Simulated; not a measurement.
This is a relaxation of cell and atoms with the program on InBi, h-MgO type; the level of theory is PBE. The starting cell was estimated from covalent radii.

```yaml
crystal:
  lattice:
    - [4.981048063, 0.0, 0.0]
    - [-2.4905240315, 4.31371416, 0.0]
    - [0.0, 0.0, 6.2259792]
  atoms:
    - { symbol: In, position: [0.3333333333, 0.6666666667, 0.25] }
    - { symbol: In, position: [0.6666666667, 0.3333333333, 0.75] }
    - { symbol: Bi, position: [0.6666666667, 0.3333333333, 0.25] }
    - { symbol: Bi, position: [0.3333333333, 0.6666666667, 0.75] }
kpoints:
  mp_grid: { grid: [6, 6, 4] }
hamiltonian:
  xc: pbe
scf:
  occupations: { method: fermi_dirac, width: 0.02 }
relax:
  f_tol: 0.005
  cell: {}
```

The output follows, shortened, with numbered blanks.
```
Pseudopotential: In, paw, valence charge 13, recommended cutoff 420 eV (normal)
Pseudopotential: Bi, paw, valence charge 15, recommended cutoff 420 eV (normal)
Functional definition: PBE
Crystal: 4 atoms, lattice volume = 133.776 Å³
[1]
[2]
Symmetry: 24 space group operations
Space group: P63/mmc (ITA 194)
k-points: 21 of 144
preconditioner: auto → LDOS  [σ=0.020 eV  ℏωp=24.0 eV  β→1.0]
relax step 1: F+E_penalty+E_count = -35987.88629837 eV  P = +6.054 GPa  Ω = 133.776 Å³
--- Relaxed structure (4 steps of the walk, 4 accepted, 1 SCFs on fresh bases) ---
[3]
```

Question: What stood in the gaps? They hold the relaxed structure, the band count, cutoff and plane waves at Γ.

Answer:
```
[1]
Basis set: ecut = 420 eV, 2655 PW (Γ)
[2]
Bands: 34, of which v1, the nominal top of the filled ones, is band 28 counted from 1 (27 counted from 0)
[3]
  F+E_penalty+E_count = -35988.23858184 eV
  cell:  # Å, volume = 153.5697 Å³
    - [5.281210, 0.000000, 0.000000]
    - [-2.640605, 4.573662, 0.000000]
    - [0.000000, 0.000000, 6.357817]
  atoms:
    - { symbol: In, position: [0.333333, 0.666667, 0.250000] }
    - { symbol: In, position: [0.666667, 0.333333, 0.750000] }
    - { symbol: Bi, position: [0.666667, 0.333333, 0.250000] }
    - { symbol: Bi, position: [0.333333, 0.666667, 0.750000] }
```
Only the leading digits can be foreseen; the rest is this run's record.

In 4 steps the volume changed by +14.8 %; between the first SCF and the last, each on a basis chosen for its cell, the energy fell by 88.1 meV an atom. Final cell: it is hexagonal, P6_3/mmc (No. 194); a = 5.281 Å, c = 6.358 Å in the conventional setting, 38.39 Å³ an atom. Around In lie 5 Bi at 3.05–3.18 Å; around Bi lie 5 In at 3.05–3.18 Å.

Command: `dft run input.yaml --threads 2 --pin off --max-ram 2211MiB --backend cpu --events-out ev --progress --plain --runs-dir out`.

Spin-unpolarised throughout. Whether this structure exists isn't addressed.

No spin-orbit coupling is included; it can move band edges with weight on the heavy atoms by tenths of an eV.

Wall-clock times with 4 atoms in the input: PBE band structure, 20 s; PBE relaxation, 31 s. They ran on 2 threads (processor not recorded). Each time covers all that its run computed. The program was a development build.
